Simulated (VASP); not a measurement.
Runs of VASP 6.6.1 on RhO2. The structure is cubic, space group Fm-3m (No. 225). Conventional cell: a = 4.794 Å, b = 4.794 Å, c = 4.794 Å, α = 90.00°, β = 90.00°, γ = 90.00°. Rh (site symmetry m-3m) has 8 O at 2.08 Å as nearest neighbours. O (site symmetry -43m) has 4 Rh at 2.08 Å as nearest neighbours. The cell comes from a database or a generator and needn't be the stable form of this composition.

```csv
level,potentials or basis,gap on the mesh (eV),pressure (GPa),relaxed volume (Å³/atom)
BLYP,"VASP PAW PBE potentials, release 64 (Rh_pv, O)",none,0.1,10.28
RPBE,"VASP PAW PBE potentials, release 64 (Rh_pv, O)",none,-0.1,10.10
AM05,"VASP PAW PBE potentials, release 64 (Rh_pv, O)",none,-0.1,9.47
revPBE,"VASP PAW PBE potentials, release 64 (Rh_pv, O)",none,-0.1,(b)
LDA,"VASP PAW LDA potentials, release 64 (Rh_pv, O)",none,0.0,(a)
```

Alike in all rows: task relaxation of cell and atoms; no spin polarisation; cell relaxed; k mesh 10 × 10 × 10; cutoff (eV) 600; smearing fermi-dirac 0.05 eV.

Problem. Estimate the missing entries.

Solution. (a) 9.26; (b) 10.03.

Caveats: an odd number of electrons without spin polarisation forces a metal; a magnetic or distorted state may lie lower; the PAW data sets were made with another functional, which shifts forces and pressure a little (some runs).

A k mesh can miss the band edges, and the runs leave out spin-orbit coupling on Rh.

A gap of «none» marks a metal or a gap under the smearing width.

Runs at the PBE level aren't shown here.

Wall times with 3 atoms in the input: LDA cell relaxation, 32 s; AM05 cell relaxation, 46 s; revPBE cell relaxation, 50 s; RPBE cell relaxation, 50 s; BLYP cell relaxation, 2.9 min. They ran on one MPI rank of Intel Xeon 6975P-C (Granite Rapids). Launch command: `mpirun -np 1 vasp_std > vasp.out`. The times give a sense of scale, and aren't a controlled comparison. The hosts were shared with other jobs.
